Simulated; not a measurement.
## ThN (WC-type structure)

Method: r²SCAN, scalar-relativistic; no spin polarisation; PAW, 500 eV, 12×12×10 k-mesh, Gaussian smearing of 0.05 eV. The datasets are the program's generated set soft_2.

```yaml
crystal:
  lattice:
    - [3.49151, 0.00000, 0.00000]
    - [-1.74576, 3.02374, 0.00000]
    - [0.00000, 0.00000, 3.26945]
  atoms:
    - { symbol: Th, position: [0.00000, 0.00000, 0.00000] }
    - { symbol: N, position: [0.66667, 0.33333, 0.50000] }
```

The start was a prototype's sites filled with these elements. The Crystallography Open Database lists the compound in space group Fm-3m (rock salt), so this is a trial structure.

Cell and atoms are those of this level's equilibrium.

The cell has space group P-6m2 (read at 0.01 Å). In it the stress is 0.01, 0.01, 0.09, 0.00, 0.00, 0.00 GPa, so the shape isn't fully relaxed, and the largest force component 0.000 eV/Å. Each change below starts from this cell, without further relaxation. Stress is in GPa, positive in compression, in the order xx, yy, zz, yz, xz, xy; energies are counted from the cell above and are free energies with the smearing's entropy, which match forces and stress in a metal.

**Question.** What happens when atom 2 (N) is moved by 0.12 Å along x?

**Answer.** The energy changes by 25.6 meV per cell, and the force on it along the shift is -0.436 eV/Å (−F/u = 3.63 eV/Å²). Stress: 0.75, 0.46, 0.81, 0.00, 0.00, 0.55.
| atom | Fx (eV/Å) | Fy | Fz |
| --- | --- | --- | --- |
| Th1 | 0.436 | -0.037 | 0.000 |
| N2 | -0.436 | 0.037 | 0.000 |
In a harmonic crystal the energy would rise by −½F·u = ½ × 3.63 × 0.12² eV = 26.1 meV, which matches.

**Question.** What stress follows from an engineering strain of 2 % in xy, atoms carried along?

**Answer.** 0.01, 0.12, 0.09, 0.00, 0.00, -1.49 GPa; the energy changes by 3.2 meV per cell.
```
atom  Fx (eV/Å)      Fy     Fz
 Th1     -0.017  -0.003  0.000
  N2      0.017   0.003  0.000
```
The change of the stress over the strain gives a clamped-atom stiffness of about 75 GPa for this component.
In a harmonic crystal the energy would rise by V(½Cε² − σ₀ε), with σ₀ the stress of the unstrained cell, = 3.2 meV, which matches.

**Question.** All atoms and the cell are disturbed at random:
```xyz
2
Lattice="3.4863 -0.0235 -0.0133 -1.7635 3.0313 -0.0144 -0.0125 -0.0227 3.2819" Properties=species:S:1:pos:R:3 pbc="T T T"
Th    0.1142   -0.0948   -0.1526
N     1.6160    1.0783    1.7798
```
Give the energy change, the stress and the forces.

**Answer.** 375.4 meV per cell; stress 8.23, 9.68, 9.28, 3.26, -1.94, 0.48 GPa.
```tsv
atom	Fx (eV/Å)	Fy	Fz
Th1	-0.780	0.943	1.545
N2	0.780	-0.943	-1.545
```

No spin–orbit coupling, a notable omission for heavy elements. The cell is a metal with an odd number of electrons, and spin polarisation wasn't tried.

Timing: 4 timed runs behind this (r2SCAN single point; inputs of 2 atoms) took 14 to 24 s of wall time each, on 2 threads (processor not recorded). The program was a development build.
